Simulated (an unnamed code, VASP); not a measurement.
# Si (Sigma17 (410)[001] symmetric tilt boundary in Si) in two plane-wave programs

Wanted: the spread between two codes on one cell, functional and k mesh. The cell is taken from a series of runs on this material, whose earlier steps may have relaxed, scaled, displaced or heated it; both programs get it as it stands.

Program: the unnamed code. Level of theory: plane waves, with VASP 6.6.1 beside it; PBE. Results are calculated unless marked as measured.

## (1) The starting structure

The cell holds 64 atoms: 64 Si. Cell: a = 5.469 Å, b = 11.601 Å, c = 21.925 Å, α = 90.0°, β = 90.0°, γ = 103.6°. It derives from Si. Two grains of Si, one the mirror image of the other in the boundary plane, two boundaries a cell; of 6 trial joints (lateral shifts, openings, close atoms taken out) the lowest after a short relaxation with the MACE-MP-0b2 potential was kept (shift [0.0, 0.5] of the surface cell, opening 0.83 A, one of each pair under 1.66 A removed), then its atoms and the cell's length along the normal were relaxed with that potential. Lattice constants are starting values near those of PBE. The structure's axis is c.

## (2) VASP: single point, PBE

With cell and atoms fixed, the geometry can't cause a difference; cores, projectors, grids and the points listed under the comparison can.

Lines of VASP's logs that name or quote its potential files are left out.

Contents of INCAR:

```
SYSTEM = Si
PREC = Accurate
ENCUT = 400
EDIFF = 1E-06
NELM = 120
ISMEAR = -1
SIGMA = 0.025
LREAL = Auto
ALGO = Normal
GGA = PE
NBANDS = 176
LORBIT = 11
LWAVE = .FALSE.
LCHARG = .FALSE.
ISIF = 2
LASPH = .TRUE.
GGA_COMPAT = .FALSE.
EFERMI = MIDGAP
KPAR = 8
```

Contents of POSCAR:

```
Si
1.0
    5.4690000000      0.0000000000      0.0000000000
   -2.7345000000     11.2746300000      0.0000000000
    0.0000000000      0.0000000000     21.9245300000
Si
64
Direct
    0.2081300000      0.3850900000      0.9874500000
    0.7096750000      0.1502200000      0.0332675000
    0.9057300000      0.7149200000      0.0211550000
    0.4415450000      0.2883850000      0.0547500000
    0.4726600000      0.9587500000      0.0570950000
    0.0502550000      0.5398100000      0.0600800000
    0.0714150000      0.1777150000      0.0998900000
    0.6543300000      0.7973850000      0.0938575000
    0.7203200000      0.4151450000      0.1201650000
    0.2501850000      0.0248300000      0.1373800000
    0.3300950000      0.6414650000      0.1375450000
    0.8902100000      0.2748000000      0.1740275000
    0.9282900000      0.8742500000      0.1760475000
    0.5024600000      0.5039650000      0.1929675000
    0.5570000000      0.1203100000      0.2107975000
    0.1071950000      0.7233650000      0.2148775000
    0.1869350000      0.3648750000      0.2477825000
    0.7371300000      0.9679300000      0.2518625000
    0.7916700000      0.5842750000      0.2696925000
    0.3658400000      0.2139900000      0.2866125000
    0.4039200000      0.8134400000      0.2886325000
    0.9640350000      0.4467750000      0.3251150000
    0.0439450000      0.0634100000      0.3252800000
    0.5738100000      0.6730950000      0.3424950000
    0.6398000000      0.2908550000      0.3688025000
    0.2227150000      0.9105250000      0.3627700000
    0.2438750000      0.5484300000      0.4025800000
    0.8214700000      0.1294900000      0.4055650000
    0.8525850000      0.7998550000      0.4079100000
    0.3884000000      0.3733200000      0.4415050000
    0.5844550000      0.9380200000      0.4293925000
    0.0860000000      0.7031500000      0.4752100000
    0.2081300000      0.8850900000      0.9752100000
    0.7096750000      0.6502200000      0.9293925000
    0.9057300000      0.2149200000      0.9415050000
    0.4415450000      0.7883850000      0.9079100000
    0.4726600000      0.4587500000      0.9055650000
    0.0502550000      0.0398100000      0.9025800000
    0.0714150000      0.6777150000      0.8627700000
    0.6543300000      0.2973850000      0.8688025000
    0.7203200000      0.9151450000      0.8424950000
    0.2501850000      0.5248300000      0.8252800000
    0.3300950000      0.1414650000      0.8251150000
    0.8902100000      0.7748000000      0.7886325000
    0.9282900000      0.3742500000      0.7866125000
    0.5024600000      0.0039650000      0.7696925000
    0.5570000000      0.6203100000      0.7518625000
    0.1071950000      0.2233650000      0.7477825000
    0.1869350000      0.8648750000      0.7148775000
    0.7371300000      0.4679300000      0.7107975000
    0.7916700000      0.0842750000      0.6929675000
    0.3658400000      0.7139900000      0.6760475000
    0.4039200000      0.3134400000      0.6740275000
    0.9640350000      0.9467750000      0.6375450000
    0.0439450000      0.5634100000      0.6373800000
    0.5738100000      0.1730950000      0.6201650000
    0.6398000000      0.7908550000      0.5938575000
    0.2227150000      0.4105250000      0.5998900000
    0.2438750000      0.0484300000      0.5600800000
    0.8214700000      0.6294900000      0.5570950000
    0.8525850000      0.2998550000      0.5547500000
    0.3884000000      0.8733200000      0.5211550000
    0.5844550000      0.4380200000      0.5332675000
    0.0860000000      0.2031500000      0.4874500000
```

Contents of KPOINTS:

```
Automatic mesh
0
Gamma
8 4 2
0 0 0
```

PAW data sets: Si (PBE family, release 64).

Started as:

```
mpirun -np 8 vasp_std
```

Numbers of over 12 decimals in the logs are rounded to 6 here.

Output:

```text
[banner, memory and clock lines left out]
running    8 mpi-ranks, on    1 nodes
[...]
|                                                                             |
|           W    W    AA    RRRRR   N    N  II  N    N   GGGG   !!!           |
|           W    W   A  A   R    R  NN   N  II  NN   N  G    G  !!!           |
|           W    W  A    A  R    R  N N  N  II  N N  N  G       !!!           |
|           W WW W  AAAAAA  RRRRR   N  N N  II  N  N N  G  GGG   !            |
|           WW  WW  A    A  R   R   N   NN  II  N   NN  G    G                |
|           W    W  A    A  R    R  N    N  II  N    N   GGGG   !!!           |
|                                                                             |
|     For optimal performance we recommend to set                             |
|       NCORE = 2 up to number-of-cores-per-socket                            |
|     NCORE specifies how many cores store one orbital (NPAR=cpu/NCORE).      |
|     This setting can greatly improve the performance of VASP for DFT.       |
[...]
|                                                                             |
|        The reciprocal lattice is base centered orthorhombic,                |
|        whereas your k-lattice is simple monoclinic.                         |
|                                                                             |
|     Results are often still useful ...                                      |
|                                                                             |

 POSCAR, INCAR and KPOINTS ok, starting setup
[...]
entering main loop
       N       E                     dE             d eps       ncg     rms          rms(c)
DAV:   1     0.550071942989E+03    0.55007E+03   -0.82432E+04 12672   0.972E+02
DAV:   2    -0.287195672818E+03   -0.83727E+03   -0.78783E+03 15176   0.162E+02
DAV:   3    -0.344797244055E+03   -0.57602E+02   -0.56514E+02 15848   0.383E+01
DAV:   4    -0.346292229977E+03   -0.14950E+01   -0.14830E+01 15784   0.741E+00
[...]
DAV:  14    -0.340257082195E+03   -0.27191E-03   -0.70943E-04 13768   0.500E-02    0.485E-02
DAV:  15    -0.340257092251E+03   -0.10055E-04   -0.86418E-05 15920   0.154E-02    0.469E-02
DAV:  16    -0.340257091932E+03    0.31841E-06   -0.21963E-06 10936   0.336E-03
   1 F= -.34025709E+03 E0= -.34025709E+03  d E =-.148859E-08
```

From OUTCAR (step 2):

```text
  Total      -20.0493466    -25.6496813     -1.1069936     20.8112161      0.0000000      0.0000000
  in kB      -23.7613052    -30.3984921     -1.3119437     24.6642280      0.0000000      0.0000000
  external PRESSURE =     -18.4905803 kB  Pullay stress =       0.0000000 kB

 POSITION                                       TOTAL-FORCE (eV/Angst)
 -----------------------------------------------------------------------------------
      0.08523      4.34175     21.64938         0.015940      0.009825      0.011085
      3.47044      1.69367      0.72937         0.007732      0.001863     -0.000864
      2.99849      8.06046      0.46381        -0.016403      0.004264     -0.020942
      1.62622      3.25143      1.20037        -0.003545      0.001590     -0.006396
     -0.03672     10.80955      1.25178        -0.040118      0.001613     -0.014306
     -1.20127      6.08616      1.31723         0.030196      0.009522      0.001619
     -0.09539      2.00367      2.19004         0.020642     -0.013431      0.021459
      1.39808      8.99022      2.05778         0.007569     -0.015965      0.017583
      2.80422      4.68061      2.63456        -0.046866     -0.025572      0.023170
      1.30036      0.27995      3.01199        -0.019149      0.015872      0.002883
      0.05120      7.23228      3.01561         0.001612     -0.020929     -0.004295
      4.11712      3.09827      3.81547         0.008720     -0.003787      0.004328
      2.68618      9.85685      3.85976         0.013991      0.002518     -0.022860
      1.36986      5.68202      4.23072         0.023320      0.030149      0.009601
[...]
-----------------------------------------------------------------------------------
    total drift:                               -0.000012     -0.000008     -0.000013

  FREE ENERGIE OF THE ION-ELECTRON SYSTEM (eV)
  ---------------------------------------------------
  free  energy   TOTEN  =      -340.2570919322 eV

  energy  without entropy=     -340.2570919307  energy(sigma->0) =     -340.25709193

[... 2 further parts left out ...]
```

The run ends at a pressure of -1.85 GPa, with forces up to 0.058 eV/Å.

## (3) the unnamed code: single point, PBE

The unnamed code runs on its default PAW (the set named soft_2) files.

The same cell, functional, mesh and smearing now go to the unnamed code, which takes its cutoff from its data sets.

Contents of input.yaml:

```yaml
crystal:
  lattice:
    - [5.469, 0.0, 0.0]
    - [-2.7345, 11.27463, 0.0]
    - [0.0, 0.0, 21.92453]
  atoms:
    - { symbol: Si, position: [0.20813, 0.38509, 0.98745] }
    - { symbol: Si, position: [0.70967, 0.15022, 0.03326] }
    - { symbol: Si, position: [0.90572, 0.71492, 0.02115] }
    - { symbol: Si, position: [0.44154, 0.28838, 0.05475] }
    - { symbol: Si, position: [0.47265, 0.95875, 0.05709] }
    - { symbol: Si, position: [0.05025, 0.53981, 0.06008] }
    - { symbol: Si, position: [0.07141, 0.17772, 0.09989] }
    - { symbol: Si, position: [0.65432, 0.79738, 0.09386] }
    - { symbol: Si, position: [0.7203, 0.41514, 0.12016] }
    - { symbol: Si, position: [0.25017, 0.02483, 0.13738] }
    - { symbol: Si, position: [0.3301, 0.64146, 0.13755] }
    - { symbol: Si, position: [0.89021, 0.2748, 0.17403] }
    - { symbol: Si, position: [0.92828, 0.87425, 0.17605] }
    - { symbol: Si, position: [0.50246, 0.50396, 0.19297] }
    - { symbol: Si, position: [0.557, 0.1203, 0.2108] }
    - { symbol: Si, position: [0.10719, 0.72336, 0.21488] }
    - { symbol: Si, position: [0.18693, 0.36487, 0.24778] }
    - { symbol: Si, position: [0.73713, 0.96792, 0.25186] }
    - { symbol: Si, position: [0.79167, 0.58427, 0.26969] }
    - { symbol: Si, position: [0.36583, 0.21399, 0.28661] }
    - { symbol: Si, position: [0.40392, 0.81344, 0.28863] }
    - { symbol: Si, position: [0.96404, 0.44677, 0.32512] }
    - { symbol: Si, position: [0.04393, 0.06341, 0.32528] }
    - { symbol: Si, position: [0.57379, 0.67309, 0.34249] }
    - { symbol: Si, position: [0.63979, 0.29085, 0.3688] }
    - { symbol: Si, position: [0.22271, 0.91053, 0.36277] }
    - { symbol: Si, position: [0.24387, 0.54843, 0.40258] }
    - { symbol: Si, position: [0.82146, 0.12949, 0.40556] }
    - { symbol: Si, position: [0.85258, 0.79985, 0.40791] }
    - { symbol: Si, position: [0.38839, 0.37332, 0.4415] }
    - { symbol: Si, position: [0.58445, 0.93802, 0.42939] }
    - { symbol: Si, position: [0.086, 0.70315, 0.47521] }
    - { symbol: Si, position: [0.20813, 0.88509, 0.97521] }
    - { symbol: Si, position: [0.70967, 0.65022, 0.92939] }
    - { symbol: Si, position: [0.90572, 0.21492, 0.9415] }
    - { symbol: Si, position: [0.44154, 0.78838, 0.90791] }
    - { symbol: Si, position: [0.47265, 0.45875, 0.90556] }
    - { symbol: Si, position: [0.05025, 0.03981, 0.90257] }
    - { symbol: Si, position: [0.07141, 0.67772, 0.86277] }
    - { symbol: Si, position: [0.65432, 0.29738, 0.8688] }
    - { symbol: Si, position: [0.7203, 0.91514, 0.84249] }
    - { symbol: Si, position: [0.25017, 0.52483, 0.82528] }
    - { symbol: Si, position: [0.3301, 0.14146, 0.82511] }
    - { symbol: Si, position: [0.89021, 0.7748, 0.78863] }
    - { symbol: Si, position: [0.92828, 0.37425, 0.78661] }
    - { symbol: Si, position: [0.50246, 0.00396, 0.76969] }
    - { symbol: Si, position: [0.557, 0.6203, 0.75186] }
    - { symbol: Si, position: [0.10719, 0.22336, 0.74778] }
    - { symbol: Si, position: [0.18693, 0.86487, 0.71487] }
    - { symbol: Si, position: [0.73713, 0.46792, 0.71079] }
    - { symbol: Si, position: [0.79167, 0.08427, 0.69296] }
    - { symbol: Si, position: [0.36583, 0.71399, 0.67604] }
    - { symbol: Si, position: [0.40392, 0.31344, 0.67402] }
    - { symbol: Si, position: [0.96404, 0.94677, 0.63754] }
    - { symbol: Si, position: [0.04393, 0.56341, 0.63738] }
    - { symbol: Si, position: [0.57379, 0.17309, 0.62016] }
    - { symbol: Si, position: [0.63979, 0.79085, 0.59385] }
    - { symbol: Si, position: [0.22271, 0.41053, 0.59989] }
    - { symbol: Si, position: [0.24387, 0.04843, 0.56007] }
    - { symbol: Si, position: [0.82146, 0.62949, 0.55709] }
    - { symbol: Si, position: [0.85258, 0.29985, 0.55475] }
    - { symbol: Si, position: [0.38839, 0.87332, 0.52115] }
    - { symbol: Si, position: [0.58445, 0.43802, 0.53327] }
    - { symbol: Si, position: [0.086, 0.20315, 0.48745] }
kpoints:
  mp_grid: { grid: [8, 4, 2] }
hamiltonian:
  xc: pbe
scf:
  occupations: { method: fermi_dirac, width: 0.025 }
output:
  forces: true
```

Started as:

```
dft run input.yaml --threads 4 --pin off --max-ram 8192MiB --backend cpu --events-out ev --progress --plain --runs-dir out
```

Output:

```text
Warning: the atoms were moved onto the symmetric positions of the space group found under crystal.symmetry.tolerance 1.0e-5 (fractional; no operation is sought that the atoms, as they stand in a round, miss by more than twice it, and no atom is moved by as much as it), and the run uses the moved positions. Before a round's move an operation carried an atom to 1.16e-4 Å from where it should land, the largest such dist [...]
Engine: dft, x86_64-unknown-linux-gnu
Pseudopotentials: kind: paw
Pseudopotential: Si, paw, valence charge 4, recommended cutoff 420 eV (normal), Si.paw
Functional definition: PBE
  parameter kappa = 0.804
  parameter beta = 0.066725
  exchange = pbe_x(kappa = kappa, mu = beta*pi^2/3)
  correlation = pbe_c(beta = beta)
Crystal: 64 atoms, lattice volume = 1351.887 Å³
Basis set: ecut = 420 eV, 26417 PW (Γ), exchange–correlation on 80×160×300 points (8 copies of the dense FFT grid, shifted against one another)
Bands: 192, of which v1, the nominal top of the filled ones, is band 128 counted from 1 (127 counted from 0)
Symmetry: 2 space group operations
Space group: Pc (ITA 7), of the structure as read, at distance tolerance 1.1e-4 Å
k-points: 36 of 64 (time reversal used)
Non-local potential: Si, projectors of the file, l = 0: 2, l = 1: 2, l = 2: 2
PAW form: soft (Blöchl's): semilocal exchange-correlation on the pseudo side does not see the compensation charge
PAW one-centre angular grid: Si, 110 points (default); XC on 64 Gauss nodes
Initial density: superposition of atomic densities (neutral atoms: chi_scale 0, normalization atom), corrected by the library's trained network
Initial wavefunctions: pseudopotential atomic-orbital guess
Functional: x = pbe(κ = 0.804, μ = 0.219515), c = pbe(β = 0.066725)
SCF iter   1: F=—  HF=-40684.935401 eV  |F-HF|=—  |Δ(HF+E_count)|=         —  Δρ=2.00e-3  dr2=1.25e-1  ethr=1.77e-3  ⟨swp⟩=6.1  Hψ=32090  notcnv=0  defer=1187
preconditioner: auto → Resta (q_TF=auto, 2.067 Å⁻¹)  ε∞=5.5  [insulator: Δε(μ)=0.966 eV  Ē_g=7.595 eV  σ=0.025 eV  W_gap=1.00  n_scr=200 (ndim 8)  ℏωp=16.2 eV  f_vac=0.000  D(μ)=0.00/eV (n_scr^D=0)  ε∞_Penn≈5.5]
SCF iter   2: F=—  HF=-40684.926528 eV  |F-HF|=—  |Δ(HF+E_count)|=   8.87e-3  Δρ=1.12e-3  dr2=3.49e-2  ethr=4.87e-5  ⟨swp⟩=1.7  Hψ=8104  notcnv=0  defer=1863
SCF iter   3: F=—  HF=-40684.923968 eV  |F-HF|=—  |Δ(HF+E_count)|=   2.56e-3  Δρ=1.83e-4  dr2=5.64e-4  ethr=1.36e-5  ⟨swp⟩=3.4  Hψ=9974  notcnv=0  defer=283
automatic band count: iteration 3 solves 148 bands in place of 192: the levels show a gap, and the empty bands left out lie too high to hold charge; the band table lists the bands solved (type scf.n_extra_bands for more)
SCF iter   4: F=—  HF=-40684.924325 eV  |F-HF|=—  |Δ(HF+E_count)|=   3.58e-4  Δρ=4.29e-5  dr2=5.40e-5  ethr=2.20e-7  ⟨swp⟩=2.0  Hψ=9264  notcnv=0  defer=283
SCF iter   5: F=—  HF=-40684.924284 eV  |F-HF|=—  |Δ(HF+E_count)|=   4.18e-5  Δρ=1.31e-5  dr2=3.81e-6  ethr=2.11e-8  ⟨swp⟩=2.0  Hψ=9381  notcnv=0  defer=310
SCF iter   6: F=—  HF=-40684.924288 eV  |F-HF|=—  |Δ(HF+E_count)|=   4.87e-6  Δρ=2.60e-6  dr2=2.33e-7  ethr=1.49e-9  ⟨swp⟩=2.0  Hψ=9468  notcnv=0  defer=312
SCF iter   7: F=-40684.924289 eV  HF=-40684.924289 eV  |F-HF|=1.25e-8  |Δ(HF+E_count)|=   1.84e-7  Δρ=7.71e-7  dr2=1.20e-8  ethr=3.91e-11  ⟨swp⟩=4.4  Hψ=19250  notcnv=0
SCF 1 converged in 7 iterations: F = -40684.924289 eV  dr2 = 1.20e-8
  greatest PAW one-centre occupation: 0.638 electrons in one spin orbital (limit 2), on the Si atom at site 52 (counted from 0), in its partial waves of l = 0
SCF converged after 7 iterations
Free energy (F): -40684.924289 eV
Harris-Foulkes:  -40684.924289 eV  (|F-HF|=1.25e-8)
Internal energy: -40684.924289 eV  (E = F + TS)
E sigma→0 (E₀):  -40684.924289 eV
Fermi energy:    5.804515 eV
--- Per-component energies (eV) ---
  E_band       = 194.619055
  E_kinetic    = 2536.923702
  E_local      = -2049.206400  (includes V_loc(G=0)·N_el)
  E_nonlocal   = 1647.636052
  E_hartree    = 588.317917
  E_xc         = -3511.516129
  E_vxc        = -2964.329867  (∫ρ·V_xc dr)
  E_paw        = -32811.821508  (= ΣΔE_a)
  E_vpaw       = -153.039235  (= ΣTr[D̂ρ^β])
  E_aug_tail   = 0.000398  (compensation charges beyond the density's cutoff)
  E_ewald      = -7085.258321
  E_smearing   = -0.000000  (= −TS)
  E_closure    = -0.000000  (closes the sum)
  Σ components = -40684.924289   (vs F -40684.924289, Δ=0.00e0)
--- Forces (eV/Å), atoms counted from 1 ---
  atom   1  Si     0.00978454     0.01294933     0.01416315
  atom   2  Si     0.00576519     0.00292190     0.00038498
  atom   3  Si    -0.01154794     0.00402058    -0.01654903
  atom   4  Si    -0.00143159     0.00188859    -0.01145547
  atom   5  Si    -0.03718524    -0.00113320    -0.01404261
  atom   6  Si     0.03173095     0.00780925    -0.00422535
  atom   7  Si     0.01928161    -0.01615173     0.01972547
  atom   8  Si     0.00653801    -0.01527041     0.01447966
  atom   9  Si    -0.04505656    -0.02249176     0.02332463
  atom  10  Si    -0.01833208     0.01618022     0.00292753
  atom  11  Si     0.00030056    -0.02011894    -0.00611095
  atom  12  Si     0.00758028    -0.00226362     0.00553619
  atom  13  Si     0.01351122     0.00024904    -0.02357485
  atom  14  Si     0.02232073     0.02812986     0.00974436
  atom  15  Si     0.00163653    -0.01692214    -0.00827062
  atom  16  Si     0.00786050     0.00902331    -0.00831912
  atom  17  Si    -0.00786570    -0.00771324     0.00820380
  atom  18  Si    -0.00258558     0.01834742     0.00826454
  atom  19  Si    -0.02246501    -0.02848920    -0.00921696
  atom  20  Si    -0.01194235    -0.00188416     0.02249731
  atom  21  Si    -0.00907343     0.00158505    -0.00591018
  atom  22  Si    -0.00144057     0.02039543     0.00554378
  atom  23  Si     0.01900203    -0.01588459    -0.00264964
  atom  24  Si     0.04653103     0.02259651    -0.02262603
[...]
atom  57  Si    -0.00661653     0.01626534     0.01483214
  atom  58  Si    -0.01956871     0.01511620     0.01951949
  atom  59  Si    -0.03187956    -0.00788773    -0.00355870
  atom  60  Si     0.03766154     0.00092122    -0.01484632
  atom  61  Si     0.00116374    -0.00138706    -0.01055490
  atom  62  Si     0.01260324    -0.00388335    -0.01801757
  atom  63  Si    -0.00587998    -0.00363647    -0.00117146
  atom  64  Si    -0.01040068    -0.01328164     0.01346556
  max |Σ_I F_I| component: 4.02e-7 eV/Å
```

The job ended after 3.5 min (4 threads of Intel Xeon Platinum 8488C (Sapphire Rapids), shared host; peak memory 7.3 GiB).

## (4) Comparison

Known differences besides the potentials themselves: the cutoff is 420 eV in the unnamed code and 400 eV in VASP (PREC = Accurate, projectors in real space). Total energies have different zeros and are not compared.

Compared:

| quantity | unnamed code | VASP | difference |
| --- | --- | --- | --- |
| gap on the k mesh (eV) | 0.948 | 0.948 | 0.000 |

The largest component of a force difference here is 6 meV/Å. A gap on the mesh is an upper bound, since the band edges may lie between its points.

## (5) Summary of results

- difference in gap on the k mesh (single point, PBE): 7.0e-5 eV

The difference in gap on the k mesh is 7.0e-5 eV (single point, PBE), within the 0.08 eV picked in this series as the mark of a large difference. Such differences can come from data sets, numerical settings and the points named under the comparisons, not from the functional's error against experiment.

[Lines on the potential files, build, host, timing and source positions are cut from VASP's logs without a mark.]

[Logs are printed without paths, hosts, clocks, repeated set-up lines and the standing remarks that a program may print on its own settings, such as how far it seeks lower states.]

[Hosts, paths, dates, database ids (printed as entryN), source tags and the programs' standing remarks are cut or masked in the printed files.]

[VASP runs that did not converge can be left out without a line of their own.]
